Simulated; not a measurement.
The elements of this relaxed trial crystal are hidden behind letters.

```
lattice vectors (Å)
   4.5273    0.0000    0.0000
   0.0000    4.5273    0.0000
   0.0000    0.0000    4.5273
fractional positions
X 0.0000 0.0000 0.5000
X 0.5000 0.0000 0.0000
X 0.0000 0.5000 0.0000
Z 0.5000 0.5000 0.5000
Q 0.5000 0.5000 0.0000
Q 0.0000 0.5000 0.5000
Q 0.5000 0.0000 0.5000
Q 0.0000 0.0000 0.0000
```

All numbers below come from DFT PBE, scalar-relativistic, plane waves, PAW. Cutoff 420 eV, Γ-centred 8×8×8 mesh (8-atom cell), Gaussian smearing of 0.10 eV, no spin polarisation.

| Property | Result |
| --- | --- |
| Space group | Pm-3m (No. 221) |
| Conventional cell | a = 4.527 Å |
| Volume per atom | 11.60 Å³ |
| Density | 6.76 g/cm³ |
| Energy over the elements | −1.68 eV/atom |
| Gap on the 8×8×8 mesh of the 8-atom cell | 0 eV (a metal) |

Energies are uncorrected and count from the elements' standard states at the same level.

Task: X is a d-block element of period 5, Z is a d-block element of period 4 and Q is a p-block element of period 2. Which elements are they?

Result: X = Zr, Z = Ti, Q = N, so the formula is Zr3TiN4. Density times volume gives a mean mass of 6.76 × 11.60/1.6605 = 47.2 u per atom, and this set has 47.2 u. Around Zr lie 6 N at 2.26 Å, 4 Ti at 3.20 Å and 8 Zr at 3.20 Å; around Ti lie 6 N at 2.26 Å and 12 Zr at 3.20 Å; N on a site of symmetry 4/mmm is surrounded by 2 Ti at 2.26 Å and 4 Zr at 2.26 Å; 1 more site not described. Other sets within the hints have nearly the same mass, so mass alone doesn't settle it; this one was computed.

A structure relaxed within its symmetry needn't be a true minimum.

Wall times with 8 atoms in the input, where recorded: PBE single point, 8.2 s; PBE cell relaxation (2 runs), 20 to 28 s each. They ran on one thread of Intel Xeon Gold 6455B (Sapphire Rapids). Launch command: `dft run input.yaml --threads 1 --pin off --max-ram 2560MiB --backend cpu --events-out ev --progress --plain --runs-dir out`. The times give a sense of scale, and aren't a controlled comparison. The hosts were shared, so the times are rough. The program was a development build.
